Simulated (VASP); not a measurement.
**Results of a VASP single-point calculation on Mg2Sn (strained antifluorite)**

POSCAR

```
Sn Mg
 1.0000000000000000
     0.0000000000000000    3.3799352820999999    3.3461359292999999
     3.3799352820999999    0.0000000000000000    3.3461359292999999
     3.3799352820999999    3.3799352820999999    0.0000000000000000
 Sn  Mg
   1   2
Cartesian
  0.0000000000000000  0.0000000000000000  0.0000000000000000
  1.6899676410499997  1.6899676410499997  1.6730679646499995
  5.0699029231499990  5.0699029231499990  5.0192038939499986
```

The gap between bands v and c is 0.09 eV. The least direct gap is 2.00 eV.

Band v is the last that the valence electrons fill when counted band by band, and c is the next. Levels in eV from the top of v:

```csv
point,v−1,v,c,c+1
Γ,-0.05,0.00,2.04,2.34
X,-2.25,-2.23,0.19,0.39
K,-3.71,-1.95,0.60,2.87
L,-0.95,-0.88,1.13,2.43
W,-3.89,-2.85,2.90,3.28
```

**Question.** Which of these levels of theory gave these results?
A. HSE06
B. PBEsol
C. PBE0
D. r²SCAN
E. PBE
F. LDA
G. PBE with spin–orbit coupling

**Answer.** D.

The INCAR was:

```
EDIFF = 1E-7
METAGGA = R2SCAN
ALGO = Normal
NSW = 0
NBANDS = 16
LWAVE = .FALSE.
ISIF = 2
IBRION = -1
SIGMA = 0.02
NELM = 120
LASPH = .TRUE.
LELF = .TRUE.
ENCUT = 520
PREC = Accurate
LREAL = .FALSE.
ISMEAR = -1
LCHARG = .TRUE.
```

The r2SCAN single point behind this (3 atoms in its input) needed 1.8 min (wall time) on one MPI rank of Intel Xeon Platinum 8488C. The command was `mpirun -np 1 vasp_std`. The host was shared with other jobs.
